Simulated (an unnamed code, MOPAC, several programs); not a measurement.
Energy against volume for LiLaO2, ordered on the rocksalt lattice (P4/mmm) with 4 atoms a cell, at fixed shape and fractional coordinates, computed by several methods (PBE and r2SCAN, where shown, with plane waves in the unnamed code); the cell shown is that of r2SCAN. With free coordinates or axes held, a curve is too stiff, and on another method's shape its minimum isn't the method's own volume. The symmetry is P4/mmm (No. 123, tetragonal); conventional cell a = 3.557 Å, c = 4.592 Å, 14.53 Å³ an atom. Li is surrounded by 6 O at 2.30–2.52 Å; O is surrounded by 2 Li at 2.30 Å and 4 La at 2.52 Å; La is surrounded by 6 O at 2.30–2.52 Å; O is surrounded by 2 La at 2.30 Å and 4 Li at 2.52 Å. No spin polarisation and no zero-point or thermal motion; the cell was built from a prototype and may be hypothetical. Energies count from each curve's lowest point; fits are third-order Birch-Murnaghan.

Space group P4/mmm (No. 123). a = 3.557 Å, b = 3.557 Å, c = 4.592 Å, α = 90.00°, β = 90.00°, γ = 90.00°
```tsv
atom	site	symmetry	x	y	z
Li	1a	4/mmm	0.0000	0.0000	0.0000
O	1b	4/mmm	0.0000	0.0000	0.5000
La	1d	4/mmm	0.5000	0.5000	0.5000
O	1c	4/mmm	0.5000	0.5000	0.0000
```

Question: PBE, on the shape of its own relaxed cell, gives
```csv
V (Å³/atom),E (meV/atom)
13.821,20.15
14.262,4.74
14.703,0.00
15.144,4.30
15.585,16.28
```
What equilibrium volume and bulk modulus follow?

Answer: V₀ = 14.70 Å³ an atom and B₀ = 109 GPa.

PM7 (MOPAC), on the shape of the cell shown, as a cluster of 72 atoms at the zone centre:

| V (Å³/atom) | E (meV/atom) |
| --- | --- |
| 12.785 | 0.00 |
| 13.657 | 92.97 |
| 14.529 | 196.64 |
| 15.400 | 323.89 |
| 16.272 | 504.98 |

The lowest point is an end point, so the minimum isn't bracketed.

light PBE (260 eV, its own mesh), on the shape of the cell shown:

| V (Å³/atom) | E (meV/atom) |
| --- | --- |
| 13.366 | 48.91 |
| 13.947 | 22.40 |
| 14.529 | 8.16 |
| 15.110 | 0.00 |
| 15.691 | 12.24 |
| 16.272 | 38.50 |

The points scatter about a smooth fit, as a low cutoff and a light mesh can make them, so no fit is quoted.

Question: r2SCAN, on the shape of its own relaxed cell, gives
```tsv
V (Å³/atom)	E (meV/atom)
13.657	21.28
14.093	5.04
14.529	0.00
14.964	4.53
15.400	17.25
```
What equilibrium volume and bulk modulus follow?

Answer: V₀ = 14.53 Å³ an atom and B₀ = 117 GPa.

Wall-clock times, where recorded: PBE single point in the unnamed code (11 runs, 4 atoms), 0.42 to 0.99 s each on 2 threads; r2SCAN single point in the unnamed code (5 runs, 4 atoms), 2.6 to 2.8 s each on 2 threads. They ran on Arm Neoverse V2. The hosts were shared, so the times are rough. The unnamed code was a development build.
